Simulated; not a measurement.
Computed with an electronic-structure code, DFT PBE, scalar-relativistic, plane waves, PAW. Several structures of GaAsSe3 were relaxed, and the powder pattern of one of them was computed from 10° to 70° in 2θ (λ = 1.5406 Å; lines under 1 % are left out).

Cu Kα1 powder pattern (kinematic, no thermal factors).
| 2θ (°) | relative intensity |
| --- | --- |
| 17.35 | 28 |
| 24.64 | 17 |
| 30.29 | 72 |
| 35.12 | 100 |
| 39.43 | 13 |
| 43.37 | 7 |
| 50.52 | 70 |
| 53.82 | 7 |
| 56.99 | 3 |
| 60.05 | 30 |
| 63.01 | 24 |
| 65.90 | 3 |
| 68.73 | 4 |

Problem. Which structure gives it?
A.

Space group Pm-3m (No. 221). a = 5.106 Å, b = 5.106 Å, c = 5.106 Å, α = 90.00°, β = 90.00°, γ = 90.00°
```
atom  site  symmetry       x       y       z
  Ga    1a      m-3m  0.0000  0.0000  0.0000
  As    1b      m-3m  0.5000  0.5000  0.5000
  Se    3c    4/mm.m  0.0000  0.5000  0.5000
```

B.

Space group I4mm (No. 107). a = 4.676 Å, b = 4.676 Å, c = 12.824 Å, α = 90.00°, β = 90.00°, γ = 90.00°
```
atom  site  symmetry       x       y       z
  Ga    2a       4mm  0.5000  0.5000  0.4291
  As    2a       4mm  0.5000  0.5000  0.1487
  Se    4b      2mm. 0.0000  0.5000  0.2265
  Se    2a       4mm  0.0000  0.0000  0.4678
```

C.

Space group P4mm (No. 99). a = 5.114 Å, b = 5.114 Å, c = 6.319 Å, α = 90.00°, β = 90.00°, γ = 90.00°
| atom | site | symmetry | x | y | z |
| --- | --- | --- | --- | --- | --- |
| Ga | 1b | 4mm | 0.5000 | 0.5000 | 0.8837 |
| As | 1a | 4mm | 0.0000 | 0.0000 | 0.0113 |
| Se | 1a | 4mm | 0.0000 | 0.0000 | 0.3611 |
| Se | 2c | 2mm. | 0.5000 | 0.0000 | 0.8439 |

D.

Space group P6_3/mmc (No. 194). a = 4.227 Å, b = 4.227 Å, c = 16.102 Å, α = 90.00°, β = 90.00°, γ = 120.00°
```tsv
atom	site	symmetry	x	y	z
Ga	2c	-6m2	0.6667	0.3333	0.7500
As	2a	-3m.	0.0000	0.0000	0.5000
Se	4f	3m.	0.6667	0.3333	0.5828
Se	2b	-6m2	0.0000	0.0000	0.7500
```

Solution. A. Its strongest line, at 2θ = 35.12°, has d = λ/(2 sin θ) = 2.553 Å and is the (2 0 0) reflection of the conventional Pm-3m cell with a = 5.106 Å. The others have their strongest lines at 30.4° (B); 14.0° (C); 42.7° (D).

The cells needn't be stable.
